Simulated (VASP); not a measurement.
Wanted: the native input for a VASP 6.6.1 run.

```yaml
Task: work function
Functional: RPBE
Potentials_or_basis: VASP PAW PBE potentials, release 64 (Hf_pv)
Cutoff: 520 eV
k_mesh: 10 × 10 × 1
Occupations: fermi-dirac, width 0.05 eV
Spin: no spin polarisation
Dipole_correction: yes
Further_INCAR_settings: ALGO = Normal; EDIFF = 1e-06
```

The structure of Hf lies in POSCAR:

```
Hf
1.0
    2.7787600000      0.0000000000      0.0000000000
    0.0000000000      2.7787600000      0.0000000000
    0.0000000000      0.0000000000     23.8000000000
Hf
1
Direct
    0.0000000000      0.0000000000      0.2941200000
```

The cell was built by a generator and needn't be a form met in nature.

One way to write it, as run:

INCAR

```
PREC     = Accurate       # precision mode
ENCUT    = 520            # plane-wave cutoff, eV
EDIFF    = 1E-6           # SCF threshold, eV
ISMEAR   = -1             # smearing method
SIGMA    = 0.05           # smearing width, eV
LREAL    = F              # projectors in reciprocal space
LASPH    = T              # aspherical terms in the spheres
NELM     = 80             # most SCF steps
ALGO     = Normal         # electronic algorithm
ISIF     = 2              # what is computed and relaxed
LWAVE    = F              # write WAVECAR
LCHARG   = T              # write CHGCAR
LDIPOL   = T            
IDIPOL   = 3            
DIPOL    = 0.5 0.5 0.294
GGA      = RP             # functional
LELF     = T              # ELF
LVHAR    = T            
LVACPOTAV= T
```

KPOINTS

```
regular mesh
0
Gamma
  10 10 1
```

Potentials or basis: VASP PAW PBE potentials, release 64 (Hf_pv).

Command:

```sh
$ cat potpaw_PBE.64/Hf_pv/POTCAR > POTCAR
$ mpirun -np 1 vasp_std > vasp.out
```

It gave:

```yaml
Band_gap_on_the_k_mesh: none (metal or under the smearing width)
Work_function_of_the_upper_face: 4.15 eV
Work_function_of_the_lower_face: 4.15 eV
```

Run time: 40 s on 1 thread of Intel(R) Xeon(R) Platinum 8375C CPU @ 2.90GHz (Ice Lake), on a shared host, peak memory 0.31 GiB.
